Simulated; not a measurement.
# Relaxing InAs2

These are results of DFT PBE, scalar-relativistic, plane waves, PAW, not measurements. Cutoff 420 eV, Γ-centred k mesh, Gaussian smearing, no spin polarisation in the final step.

InAs2 was placed on the 3R molybdenite structure type (R3m, No. 160), with In in place of Mo, As in place of S, at a guessed volume.

```
CELL_PARAMETERS angstrom
1.66098 0.95897 6.43107
-1.66098 0.95897 6.43107
0.00000 -1.91794 6.43107
ATOMIC_POSITIONS crystal
In 0.00000 0.00000 0.00000
As 0.74840 0.74840 0.74840
As 0.58490 0.58490 0.58490
```

Cell and atoms relax at zero pressure; the relaxation can't lower the symmetry of the start. After a coarse first stage the cell is made exact in the group found at 0.06 Å.

Energies over the elements count from the elements' standard structures at the same level, with no empirical corrections.

Problem. Describe the relaxed structure.

Solution. It keeps R3m (No. 160), but not the shape of the type it started on. Conventional cell: a = 3.594 Å, c = 20.638 Å. In is coordinated by 6 As at 3.38–3.47 Å and 6 In at 3.59 Å; around As on Wyckoff site a (1 atom of the primitive cell) lie 3 As at 2.53 Å; As on Wyckoff site a (1 atom of the primitive cell) has 3 As at 2.53 Å.

```cif
data_structure
_symmetry_space_group_name_H-M 'R3m:H'
_symmetry_Int_Tables_number 160
_cell_length_a 3.5942
_cell_length_b 3.5942
_cell_length_c 20.6379
_cell_angle_alpha 90.000
_cell_angle_beta 90.000
_cell_angle_gamma 120.000
_cell_volume 230.89
loop_
_atom_site_label
_atom_site_type_symbol
_atom_site_symmetry_multiplicity
_atom_site_Wyckoff_symbol
_atom_site_fract_x
_atom_site_fract_y
_atom_site_fract_z
_atom_site_occupancy
In1 In 3 a 0.66667 0.33333 0.33150 1
As1 As 3 a 0.00000 0.00000 0.20249 1
As2 As 3 a 0.33333 0.66667 0.13272 1
```

Problem. What are its volume, energy, density and gap?

Solution. The volume per atom is 25.65 Å³. The density is 5.71 g/cm³, the energy over the elements is 0.07 eV/atom and the gap on the 18×18×18 mesh is 0 eV (a metal).

The final run used a 18×18×18 mesh on its 3-atom cell and 0.10 eV smearing. The k mesh leaves about 4 meV/atom of noise in metals. Symmetry constrained the relaxation, so the result can be a saddle point.

Cost: 3 runs of about 18 core-minutes in all, on Intel Xeon Platinum 8259CL (Skylake/Cascade Lake) (shared hosts).